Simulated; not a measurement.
**ScB2 (AlB2 type): equation of state**

One table from this session's results is given with a row withheld; the runs are named, their logs left out.

Computed with an electronic-structure code (DFT PBE, scalar-relativistic, plane waves, PAW, unless a step's input says otherwise).

1 further run of the same task is left out (it didn't finish).

### The starting structure

It takes space group P6/mmm (No. 191, hexagonal). Conventional cell: a = 3.144 Å, b = 3.144 Å, c = 3.520 Å, α = 90.00°, β = 90.00°, γ = 120.00°. Sc (site symmetry 6/mmm) is surrounded by 12 B at 2.53 Å. B (site symmetry -6m2) has 3 B at 1.82 Å and 6 Sc at 2.53 Å as nearest neighbours.

As a file:

```
CELL_PARAMETERS angstrom
3.14372 0.00000 0.00000
-1.57186 2.72254 0.00000
0.00000 0.00000 3.52028
ATOMIC_POSITIONS crystal
Sc 0.00000 0.00000 0.00000
B 0.33333 0.66667 0.50000
B 0.66667 0.33333 0.50000
```

This cell comes from an earlier session at PBE: 10.043 Å³/atom at -0.01 GPa, on a 12×12×10 mesh.

Volume factors to run: 0.980, 1.020, 0.960, 1.040, 1.070, 1.100, 0.945.

The first run:

Input file input.yaml:

```yaml
crystal:
  lattice:
    - [3.1226173388, 0.0, 0.0]
    - [-1.5613086694, 2.7042659417, 0.0]
    - [0.0, 0.0, 3.496657038]
  atoms:
    - { symbol: Sc, position: [0.0, 0.0, 0.0] }
    - { symbol: B, position: [0.3333333333, 0.6666666667, 0.5] }
    - { symbol: B, position: [0.6666666667, 0.3333333333, 0.5] }
basis:
  ecutwfc: 420
  ecutrho_ratio: 4
kpoints:
  mp_grid: { grid: [12, 12, 10] }
hamiltonian:
  xc: pbe
scf:
  occupations: { method: gaussian, width: 0.05 }
output:
  forces: true
  stress: true
  eigenvalues: true
relax:
  f_tol: 0.01
  max_steps: 40
  cell: { stress_tol: 0.1, fix: [volume] }
```

Started as:

```sh
dft run input.yaml --threads 2 --pin off --max-ram 2662MiB --backend cpu --events-out ev --progress --plain --runs-dir out
```

Steps of the session up to this table: Scaling the volume by 0.980; Scaling the volume by 1.020; Volume × 0.960; At 1.040 of the relaxed volume; Volume × 1.070; Volume × 1.100; Volume × 0.945.

One table of the session follows, with a row left open; its other results are not shown here.

It belongs to the step «The fit». 

| volume (Å³/atom) | energy (meV/atom) | pressure (GPa) |
| --- | --- | --- |
| 9.491 | 19.65 | 11.97 |
| 9.642 | 10.12 | 8.38 |
| 9.842 | 2.43 | 3.98 |
| 10.043 | 0.00 | -0.01 |
| 10.244 | 2.31 | -3.62 |
| 10.445 | 8.96 | -6.91 |
| 10.746 | ? | ? |
| 11.048 | 51.05 | -15.06 |

**Question.** Estimate the row for volume (Å³/atom) = 10.746.

Worked estimate for «energy (meV/atom)». A straight line through the neighbours (10.445, 8.96) and (11.048, 51.05) gives 8.96 + (51.05 − 8.96) × (10.746 − 10.445) / (11.048 − 10.445) = 29.97; a parabola fitted to 3 rows on both sides gives 25.82.

**Answer.** energy (meV/atom): 26.18; pressure (GPa): -11.28. In «energy (meV/atom)» the line misses by +3.79 and the parabola by -0.36.

Wall times with 3 atoms in the input, where recorded: PBE fixed-volume relaxation (7 runs), 6.3 to 7 s each; PBE single point, 14 s. They ran on 2 threads of Arm Neoverse V1. Each time covers all that its run computed. The hosts were shared with other jobs. The program was a development build.
